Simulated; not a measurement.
**SBr, settings compared**

Run with:

```bash
dft run input.yaml --threads 1 --pin off --max-ram 2560MiB --backend cpu --events-out ev --progress --plain --runs-dir out
```

input.yaml:

```yaml
crystal:
  lattice:
    - [-13.66472972, 0.098249, -0.06797171]
    - [0.03793326, -3.34688315, 2.5900342]
    - [-0.01150478, 3.39852152, 2.65686458]
  atoms:
    - { symbol: Br, position: [0.857999, 0.99228, 0.026276] }
    - { symbol: Br, position: [0.164538, 0.030779, 0.948784] }
    - { symbol: Br, position: [0.654047, 0.510196, 0.581194] }
    - { symbol: Br, position: [0.331545, 0.591378, 0.463003] }
    - { symbol: S, position: [0.95086, 0.170923, 0.436939] }
    - { symbol: S, position: [0.05418, 0.406712, 0.154253] }
    - { symbol: S, position: [0.532436, 0.644487, 0.893205] }
    - { symbol: S, position: [0.445643, 0.933478, 0.727767] }
kpoints:
  mp_grid: { grid: [2, 5, 4], shift: [0.0, 0.5, 0.5] }
magnetization:
  spin_polarized: false
scf:
  occupations: { method: fermi_dirac }
hamiltonian:
  pseudopotentials: { kind: paw }
  xc: r2scan
total_charge: -2
basis:
  ecutwfc: 500
output:
  forces: true
  stress: true
  eigenvalues: true
  write_density: true
  write_potential: true
  elf: true
  volumetric_format: npy
```

Origin of the cell: a known structure type with other elements, at an estimated volume, so it need not be a known compound.

The smearing width isn't typed, so it takes its default of 0.1 eV.

Output of this run (shortened):

```
Pseudopotentials: kind: paw
Pseudopotential: Br, paw, valence charge 7, recommended cutoff 500 eV (meta_gga), Br.paw
Pseudopotential: S, paw, valence charge 6, recommended cutoff 500 eV (meta_gga), S.paw
Functional definition: r2SCAN
  exchange = r2scan_x(k0 = k0, k1 = k1, a1 = a1)
  correlation = r2scan_c
Crystal: 8 atoms, lattice volume = 241.772 Å³
Basis set: ecut = 500 eV, 6161 PW (Γ), exchange–correlation on 400×128×128 points (64 copies of the dense FFT grid, shifted against one another)
Bands: 35, of which v1, the nominal top of the filled ones, is band 27 counted from 1 (26 counted from 0)
Symmetry: 1 space group operations
Space group: P1 (ITA 1), of the structure as read, at distance tolerance 6.2e-5 Å
[… 7 lines left out …]
Initial density: superposition of atomic densities (neutral atoms scaled as one to the charged cell's electrons: chi_scale 0, normalization atom), corrected by the library's trained network
Functional: x = r2scan, c = r2scan; τ floored in thin density (d = 2e-4 eV/Å³)
SCF iter   1: F=—  HF=-14785.688888 eV  Δρ=1.91e-2  dr2=2.56e0  dr2_τ=6.39e-2
SCF iter   2: F=—  HF=-14785.237988 eV  Δρ=1.10e-2  dr2=4.07e-1  dr2_τ=2.21e-2
SCF iter   3: F=—  HF=-14785.216798 eV  Δρ=4.16e-3  dr2=1.49e-1  dr2_τ=1.74e-3
SCF iter   4: F=—  HF=-14785.200653 eV  Δρ=2.09e-3  dr2=4.62e-2  dr2_τ=1.54e-4
SCF iter   5: F=—  HF=-14785.194645 eV  Δρ=1.17e-3  dr2=7.98e-3  dr2_τ=4.33e-5
SCF iter   6: F=—  HF=-14785.193521 eV  Δρ=6.34e-4  dr2=2.13e-3  dr2_τ=1.87e-5
SCF iter   7: F=—  HF=-14785.193109 eV  Δρ=1.72e-4  dr2=1.47e-4  dr2_τ=2.96e-6
SCF iter   8: F=—  HF=-14785.193085 eV  Δρ=5.44e-5  dr2=1.07e-5  dr2_τ=3.29e-7
SCF iter   9: F=—  HF=-14785.193011 eV  Δρ=2.04e-5  dr2=1.46e-6  dr2_τ=3.94e-8
SCF iter  10: F=—  HF=-14785.193011 eV  Δρ=7.40e-6  dr2=2.71e-7  dr2_τ=3.38e-9
SCF iter  11: F=-14785.193011 eV  HF=-14785.193011 eV  Δρ=3.69e-6  dr2=7.07e-8  dr2_τ=7.47e-10
SCF 1 converged in 11 iterations: F = -14785.193011 eV  dr2 = 7.07e-8
SCF converged after 11 iterations
Free energy (F): -14785.193011 eV
Harris-Foulkes:  -14785.193011 eV  (|F-HF|=5.20e-8)
Internal energy: -14784.969083 eV  (E = F + TS)
E sigma→0 (E₀):  -14785.081047 eV
Entropy (-TS):   -0.223929 eV (-27.991 meV/atom)
Fermi energy:    4.692730 eV
--- Per-component energies (eV) ---
  E_band       = -206.084033
  E_kinetic    = 987.491772
  E_local      = -1786.506549  (includes V_loc(G=0)·N_el)
  E_nonlocal   = 401.501792
  E_hartree    = 534.729012
  E_xc         = -1383.517549
  E_vxc        = -857.302266  (∫ρ·V_xc dr)
  E_paw        = -11519.834621  (= ΣΔE_a)
  E_vpaw       = -64.033183  (= ΣTr[D̂ρ^β])
  E_aug_tail   = 0.000003  (compensation charges beyond the density's cutoff)
  E_vtau       = 43.307413  (kinetic-family band-sum trace: ∫τ·v_τ [+ j·A + Jᵃ·Aᵃ] dr)
  E_ewald      = -2017.761101
  E_core_change = -1.071842  (= ΣΔE_core)
  E_smearing   = -0.223929  (= −TS)
  E_deformation_potential = -16.786931  (in the stress; not in F)
  Σ components = -14785.193011   (vs F -14785.193011, Δ=0.00e0)
--- Forces (eV/Å), atoms counted from 1 ---
[… 3 lines left out …]
  atom   4  Br     2.518331     0.263314    -2.502847
  atom   5  S     -1.907434     0.098053     2.067739
  atom   6  S      1.232406     0.643839     1.279278
  atom   7  S      2.661339     0.800755     2.603667
  atom   8  S     -2.123000    -0.174527     2.063801
  max |Σ_I F_I| component: 6.37e-5 eV/Å
--- Stress (GPa, compression-positive) ---
       10.086225      -0.002454      -1.153928
       -0.002452       0.630295       1.234804
       -1.153928       1.234804       8.341458
  P = ⅓ Tr σ = 6.3527 GPa (63.527 kbar)
```

The same input was run again with these changes:

1. `basis.ecutwfc` 500 → "14.7 Ry"
2. `basis.ecutwfc` 500 → "22.0 Ry"
3. `hamiltonian.xc` r2scan → pbe
4. `basis.ecutwfc` 500 → "600 eV"; `scf.lower_state_search` default → standard

```
 run        end  SCF iterations  P (GPa)  max force component (eV/Å)  moment (μB)  ΔE(σ→0) (meV/atom)
base  converged              11        –                       3.348            –                   0
   1  converged              11        –                       3.403            –              654.51
   2  converged              11        –                       3.354            –               21.50
   3  converged              11        –                       3.387            –                   –
   4  converged              11        –                       3.348            –               -0.86
```

Energies are compared only where functional, datasets, charge and starting cell are the same.

Not properties of the system: run 1 (too coarse or loose: `basis.ecutwfc` = "14.7 Ry"), run 2 (too coarse or loose: `basis.ecutwfc` = "22.0 Ry").

Caveats of the base run: charged cell with a uniform background, whose pressure depends on convention; the k mesh is coarse if the cell is a metal.

Run 1: the cutoff lies below the datasets' advice.
Run 2: the cutoff lies below the datasets' advice.

The base run ran for 57 s on 1 thread of Intel(R) Xeon(R) Platinum 8259CL CPU @ 2.50GHz (Skylake/Cascade Lake) (shared host), peak memory 0.88 GiB, from the program's own first density.
